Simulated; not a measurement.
FeP: computed DOS

Space group Fm-3m (No. 225). a = 4.691 Å, b = 4.691 Å, c = 4.691 Å, α = 90.00°, β = 90.00°, γ = 90.00°
```csv
atom,site,symmetry,x,y,z
Fe,4a,m-3m,0.0000,0.0000,0.0000
P,4b,m-3m,0.5000,0.0000,0.0000
```

The runs use the primitive cell with vectors (0.000, 2.346, 2.346), (2.346, 0.000, 2.346), (2.346, 2.346, 0.000) Å, to which the k mesh refers.

The structure comes from a relaxation in the same program, started in the rocksalt type, and has space group Fm-3m. Whether it is a known phase or the ground state wasn't checked.

Other magnetic orders may lie lower; this is the state that the run reached.

Computed with DFT, PBE, all-electron LAPW, scalar-relativistic.

Settings: a Γ-centred 13×13×13 k mesh, Fermi–Dirac smearing of 0.05 eV, basis error target 1 meV/atom, spin-polarised from start moments Fe1 3 μB, ending with a cell moment of 1.79 μB.

States per eV and cell, averaged over 0.6 eV, from -12.4 to 6.0 eV, with energies (bin centres) from the Fermi level; empty bins are left out. The partial columns, the largest 3 alone, are projections on Löwdin-orthogonalised atomic shells (those that the program's projection atoms carry: the occupied ones and, for some elements, an empty d or f shell; other empty shells have no column), summed over atoms of an element and both spins. Weights on diffuse s and p shells depend on that basis and aren't pure angular character.

```csv
E (eV),spin-up,spin-down,Fe 3d,P 3p,P 3s
-12.2,0.19,0.18,0.01,0.04,0.22
-11.6,0.27,0.26,0.02,0.05,0.36
-11.0,0.53,0.49,0.07,0.06,0.81
-10.4,0.44,0.51,0.12,0.02,0.78
-7.4,0.07,0.02,0.01,0.06,0.00
-6.8,0.22,0.15,0.06,0.24,0.02
-6.2,0.66,0.36,0.18,0.69,0.04
-5.6,0.41,0.67,0.21,0.75,0.06
-5.0,0.63,0.35,0.32,0.58,0.03
-4.4,0.99,0.52,0.71,0.73,0.02
-3.8,1.44,0.69,1.21,0.85,0.01
-3.2,0.54,1.39,1.09,0.78,0.01
-2.6,0.65,0.57,0.87,0.31,0.00
-2.0,2.45,0.25,2.42,0.22,0.01
-1.4,1.17,0.29,1.19,0.20,0.01
-0.8,0.79,0.95,1.31,0.27,0.04
-0.2,0.76,1.96,2.22,0.29,0.07
0.4,0.59,1.71,1.70,0.38,0.06
1.0,0.53,1.06,0.90,0.51,0.06
1.6,0.42,0.75,0.54,0.50,0.04
2.2,0.37,0.49,0.36,0.39,0.04
2.8,0.32,0.43,0.29,0.37,0.03
3.4,0.30,0.35,0.23,0.34,0.02
4.0,0.13,0.32,0.13,0.19,0.02
4.6,0.11,0.15,0.04,0.06,0.02
5.2,0.22,0.13,0.02,0.04,0.02
5.8,0.43,0.36,0.04,0.07,0.02
```

**Question.** Which of the resolved shells contributes most within 0.3 eV of the Fermi level?

**Answer.** Fe 3d, with 81 % of all states there; P 3p follows with 12 %.

**Question.** Where is the centre of the filled Fe 3d states between -14 eV and the top of the filled states?

**Answer.** -2.32 eV from the Fermi level.

Run time: the run behind this (2 atoms in its input) took 46 s on one thread (processor not recorded). The program was a development build.
